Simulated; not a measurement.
The elements of this relaxed trial crystal are hidden behind letters.

```
lattice vectors (Å)
   3.7282    0.0000    0.0000
   0.0000    3.7282    0.0000
   0.0000    0.0000    6.4890
fractional positions
X 0.5000 0.0000 0.7784
X 0.0000 0.5000 0.2216
X 0.5000 0.5000 0.5000
Z 0.0000 0.0000 0.0000
```

Method: DFT PBE, scalar-relativistic, plane waves, PAW. Settings of the last relaxation (4-atom cell): 420 eV, 10×10×6 k points, Gaussian smearing of 0.10 eV, no spin polarisation.

| Property | Result |
| --- | --- |
| Space group | P-4m2 (No. 115) |
| Conventional cell | a = 3.728 Å, c = 6.489 Å |
| Volume per atom | 22.55 Å³ |
| Density | 4.42 g/cm³ |
| Energy over the elements | −0.11 eV/atom |
| Gap on the 10×10×6 mesh of the 4-atom cell | 0 eV (a metal) |

Energies are uncorrected and count from the elements' standard states at the same level.

Q: X is a p-block element of period 4 and Z is a p-block element of period 3. Which elements are they?

A: X = Ga, Z = P, so the formula is Ga3P. Density times volume gives a mean mass of 4.42 × 22.55/1.6605 = 60.0 u per atom, and this set has 60.0 u. Among the elements that the hints allow, noble gases aside, only these give it. Around Ga on a site of symmetry 2mm lie 2 P at 2.35 Å and 2 Ga at 2.60 Å; Ga on a site of symmetry -4m2 is surrounded by 4 Ga at 2.60 Å; P has 4 Ga at 2.35 Å.

A later test with randomly moved atoms came back to the same energy, though modes that don't fit the test's cell weren't probed.

Run times: of two of the runs behind this (PBE cell relaxation; inputs of 4 atoms), the shorter needed 22 s of wall time and the longer 37 s, on one thread of Intel Xeon 6975P-C (Granite Rapids). Launch command: `dft run input.yaml --threads 1 --pin off --max-ram 2560MiB --backend cpu --events-out ev --progress --plain --runs-dir out`. The hosts were shared, so the times are rough. The program was a development build.
